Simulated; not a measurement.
A crystal relaxed with r2SCAN has space group P6_3mc (No. 186) and a = 3.608 Å, c = 11.569 Å.

```csv
atom,site,x,y,z
Cd,2a,0.0000,0.0000,0.9984
Cd,2b,0.3333,0.6667,0.2486
Xx,2a,0.0000,0.0000,0.1893
Xx,2b,0.3333,0.6667,0.4388
```

r2SCAN gives a direct gap of 0.10 eV at Γ. The HSE06 gap is direct at Γ: 1.04 eV. With PBE the gap closes, the bands meeting at Γ. Meshes: r2SCAN 12×12×2, HSE06 6×6×2, PBE 12×12×2.

Q: Which element is Xx?
A. Te
B. Se
C. O
D. S

A: C. Xx is O: CdO, 4H polytype. Around Cd lie 4 O at 2.19–2.21 Å; around Cd lie 4 O at 2.19–2.20 Å; around O lie 4 Cd at 2.19–2.21 Å; around O lie 4 Cd at 2.19–2.20 Å.

Values at 0 K without nuclear motion; spin polarisation is off, and the phase may be a hypothetical one.

Spin-orbit coupling is left out.

The meshes of the hybrids are coarse, so their gaps aren't converged to the digits shown.

Timing: 6 timed runs behind this (inputs of 8 atoms) took 6.2 to 97 s of wall time each (median 24 s), on 4 threads of Intel Xeon Platinum 8488C (Sapphire Rapids). The hosts were shared, and the program was a development build.
